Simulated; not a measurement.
Input, command and steps of a relaxation.

```yaml
crystal:
  lattice:
    - [3.939189279, 0.0, 0.0]
    - [0.0, 4.8999448134, 0.0]
    - [0.0, 0.0, 4.1452617244]
  atoms:
    - { symbol: Ti, position: [0.0, 0.0, 0.67] }
    - { symbol: Ti, position: [0.5, 0.5, 0.33] }
    - { symbol: Be, position: [0.0, 0.25, 0.167] }
    - { symbol: Be, position: [0.0, 0.75, 0.167] }
    - { symbol: Be, position: [0.5, 0.75, 0.833] }
    - { symbol: Be, position: [0.5, 0.25, 0.833] }
    - { symbol: Be, position: [0.5, 0.0, 0.33] }
    - { symbol: Be, position: [0.0, 0.5, 0.67] }
basis:
  ecutwfc: 420
kpoints:
  mp_grid: { grid: [4, 4, 4] }
hamiltonian:
  xc: pbe
scf:
  occupations: { method: gaussian, width: 0.1 }
  lower_state_search: "off"
output:
  forces: true
  stress: true
  eigenvalues: true
relax:
  adjacent_minimum: "off"
  f_tol: 0.04
  max_steps: 70
  cell: { stress_tol: 0.4 }
```

```bash
dft run input.yaml --threads 1 --pin off --max-ram 2560MiB --backend cpu --events-out ev --progress --plain --runs-dir out
```

The calculation used DFT PBE, scalar-relativistic, plane waves, PAW.

Of 12 frames 9 are shown, positions in Å and forces in eV/Å; the SCF threshold varies from step to step. Steps run on the plane waves of an earlier cell, with a Pulay correction in the pressure. The basis is chosen afresh for the last frame, the zero of the energies, and at times for earlier ones too; energy and pressure step there, also at an unchanged geometry. Here that happened at step 10 (-3 meV/atom, 0.4 GPa); the frames before carry an error of that size. The mark taken_back stands on steps that the optimiser undid.

```xyz
8
Lattice="3.9392 0.0000 0.0000 0.0000 4.8999 0.0000 0.0000 0.0000 4.1453" Properties=species:S:1:pos:R:3:forces:R:3 pbc="T T T" step=1 free_energy_over_end_meV_per_atom=248.86 pressure_GPa=7.37
Ti    0.0000    0.0000    2.7773    0.0000    0.0000   -0.0957
Ti    1.9696    2.4500    1.3679    0.0000    0.0000    0.0957
Be    0.0000    1.2250    0.6923    0.0000   -0.1287    0.1298
Be    0.0000    3.6750    0.6923    0.0000    0.1287    0.1298
Be    1.9696    3.6750    3.4530    0.0000   -0.1287   -0.1298
Be    1.9696    1.2250    3.4530    0.0000    0.1287   -0.1298
Be    1.9696    0.0000    1.3679    0.0000    0.0000   -1.5430
Be    0.0000    2.4500    2.7773    0.0000    0.0000    1.5430
8
Lattice="3.8836 0.0000 0.0000 0.0000 5.1406 0.0000 0.0000 0.0000 4.1497" Properties=species:S:1:pos:R:3:forces:R:3 pbc="T T T" step=2 free_energy_over_end_meV_per_atom=161.15 pressure_GPa=0.77
Ti    0.0000    0.0000    2.7784    0.0000    0.0000    0.1586
Ti    1.9418    2.5703    1.3712    0.0000    0.0000   -0.1586
Be    0.0000    1.2737    0.7236    0.0000   -0.2422   -0.1102
Be    0.0000    3.8669    0.7236    0.0000    0.2422   -0.1102
Be    1.9418    3.8440    3.4260    0.0000   -0.2422    0.1102
Be    1.9418    1.2966    3.4260    0.0000    0.2422    0.1102
Be    1.9418    0.0000    1.2103    0.0000    0.0000   -1.0824
Be    0.0000    2.5703    2.9393    0.0000    0.0000    1.0824
8
Lattice="3.7810 0.0000 0.0000 0.0000 5.2185 0.0000 0.0000 0.0000 4.1730" Properties=species:S:1:pos:R:3:forces:R:3 pbc="T T T" step=3 free_energy_over_end_meV_per_atom=108.92 pressure_GPa=0.89
Ti    0.0000    0.0000    2.7801    0.0000    0.0000    0.0046
Ti    1.8905    2.6092    1.3929    0.0000    0.0000   -0.0046
Be    0.0000    1.2471    0.7177    0.0000   -0.2514   -0.0970
Be    0.0000    3.9713    0.7177    0.0000    0.2514   -0.0970
Be    1.8905    3.8564    3.4553    0.0000   -0.2514    0.0970
Be    1.8905    1.3621    3.4553    0.0000    0.2514    0.0970
Be    1.8905    0.0000    1.0215    0.0000    0.0000   -0.4296
Be    0.0000    2.6092    3.1515    0.0000    0.0000    0.4296
8
Lattice="3.5481 0.0000 0.0000 0.0000 5.1724 0.0000 0.0000 0.0000 4.5324" Properties=species:S:1:pos:R:3:forces:R:3 pbc="T T T" step=5 free_energy_over_end_meV_per_atom=41.37 pressure_GPa=1.51
Ti    0.0000    0.0000    2.8493    0.0000    0.0000    0.0907
Ti    1.7740    2.5862    1.6831    0.0000    0.0000   -0.0907
Be    0.0000    1.1049    0.6364    0.0000    0.1908   -0.1197
Be    0.0000    4.0676    0.6364    0.0000   -0.1908   -0.1197
Be    1.7740    3.6911    3.8960    0.0000    0.1908    0.1197
Be    1.7740    1.4813    3.8960    0.0000   -0.1908    0.1197
Be    1.7740    0.0000    0.8582    0.0000    0.0000    0.2455
Be    0.0000    2.5862    3.6742    0.0000    0.0000   -0.2455
8
Lattice="3.5298 0.0000 0.0000 0.0000 4.9810 0.0000 0.0000 0.0000 4.7337" Properties=species:S:1:pos:R:3:forces:R:3 pbc="T T T" step=6 free_energy_over_end_meV_per_atom=56.61 pressure_GPa=1.74 taken_back
Ti    0.0000    0.0000    2.8572    0.0000    0.0000    0.3135
Ti    1.7649    2.4905    1.8766    0.0000    0.0000   -0.3135
Be    0.0000    1.1487    0.5044    0.0000   -0.4981    1.2327
Be    0.0000    3.8323    0.5044    0.0000    0.4981    1.2327
Be    1.7649    3.6392    4.2293    0.0000   -0.4981   -1.2327
Be    1.7649    1.3418    4.2293    0.0000    0.4981   -1.2327
Be    1.7649    0.0000    0.9419    0.0000    0.0000    1.1523
Be    0.0000    2.4905    3.7918    0.0000    0.0000   -1.1523
8
Lattice="3.5582 0.0000 0.0000 0.0000 5.0945 0.0000 0.0000 0.0000 4.6305" Properties=species:S:1:pos:R:3:forces:R:3 pbc="T T T" step=7 free_energy_over_end_meV_per_atom=27.32 pressure_GPa=0.08
Ti    0.0000    0.0000    2.8963    0.0000    0.0000   -0.3006
Ti    1.7791    2.5473    1.7342    0.0000    0.0000    0.3006
Be    0.0000    1.1251    0.6170    0.0000    0.0330    0.0169
Be    0.0000    3.9694    0.6170    0.0000   -0.0330    0.0169
Be    1.7791    3.6724    4.0136    0.0000    0.0330   -0.0169
Be    1.7791    1.4222    4.0136    0.0000   -0.0330   -0.0169
Be    1.7791    0.0000    0.9451    0.0000    0.0000    0.1661
Be    0.0000    2.5473    3.6854    0.0000    0.0000   -0.1661
8
Lattice="3.5595 0.0000 0.0000 0.0000 4.9863 0.0000 0.0000 0.0000 4.7307" Properties=species:S:1:pos:R:3:forces:R:3 pbc="T T T" step=8 free_energy_over_end_meV_per_atom=12.35 pressure_GPa=-0.28
Ti    0.0000    0.0000    2.8995    0.0000    0.0000   -0.0266
Ti    1.7798    2.4931    1.8312    0.0000    0.0000    0.0266
Be    0.0000    1.1249    0.6040    0.0000    0.0885    0.0313
Be    0.0000    3.8613    0.6040    0.0000   -0.0885    0.0313
Be    1.7798    3.6181    4.1267    0.0000    0.0885   -0.0313
Be    1.7798    1.3682    4.1267    0.0000   -0.0885   -0.0313
Be    1.7798    0.0000    1.0184    0.0000    0.0000    0.0658
Be    0.0000    2.4931    3.7123    0.0000    0.0000   -0.0658
8
Lattice="3.5414 0.0000 0.0000 0.0000 4.8227 0.0000 0.0000 0.0000 4.8862" Properties=species:S:1:pos:R:3:forces:R:3 pbc="T T T" step=10 free_energy_over_end_meV_per_atom=0.30 pressure_GPa=0.45
Ti    0.0000    0.0000    2.9472    0.0000    0.0000    0.0413
Ti    1.7707    2.4114    1.9390    0.0000    0.0000   -0.0413
Be    0.0000    1.1360    0.6143    0.0000   -0.0118    0.0031
Be    0.0000    3.6867    0.6143    0.0000    0.0118    0.0031
Be    1.7707    3.5474    4.2719    0.0000   -0.0118   -0.0031
Be    1.7707    1.2753    4.2719    0.0000    0.0118   -0.0031
Be    1.7707    0.0000    1.0915    0.0000    0.0000    0.0037
Be    0.0000    2.4114    3.7947    0.0000    0.0000   -0.0037
8
Lattice="3.5269 0.0000 0.0000 0.0000 4.8244 0.0000 0.0000 0.0000 4.9212" Properties=species:S:1:pos:R:3:forces:R:3 pbc="T T T" step=12 free_energy_over_end_meV_per_atom=0.00 pressure_GPa=0.02
Ti    0.0000    0.0000    2.9656    0.0000    0.0000    0.0102
Ti    1.7634    2.4122    1.9555    0.0000    0.0000   -0.0102
Be    0.0000    1.1367    0.6169    0.0000    0.0178    0.0001
Be    0.0000    3.6877    0.6169    0.0000   -0.0178    0.0001
Be    1.7634    3.5489    4.3042    0.0000    0.0178   -0.0001
Be    1.7634    1.2755    4.3042    0.0000   -0.0178   -0.0001
Be    1.7634    0.0000    1.0993    0.0000    0.0000    0.0007
Be    0.0000    2.4122    3.8219    0.0000    0.0000   -0.0007
```

The start puts this composition into another compound's structure type, which needn't suit it. At the end the space group is Pmmn (tolerance 0.05 Å).

It took 40 s on 1 thread of Arm Neoverse V2, with other jobs on the host, peak memory 0.37 GiB.

The k mesh is coarse.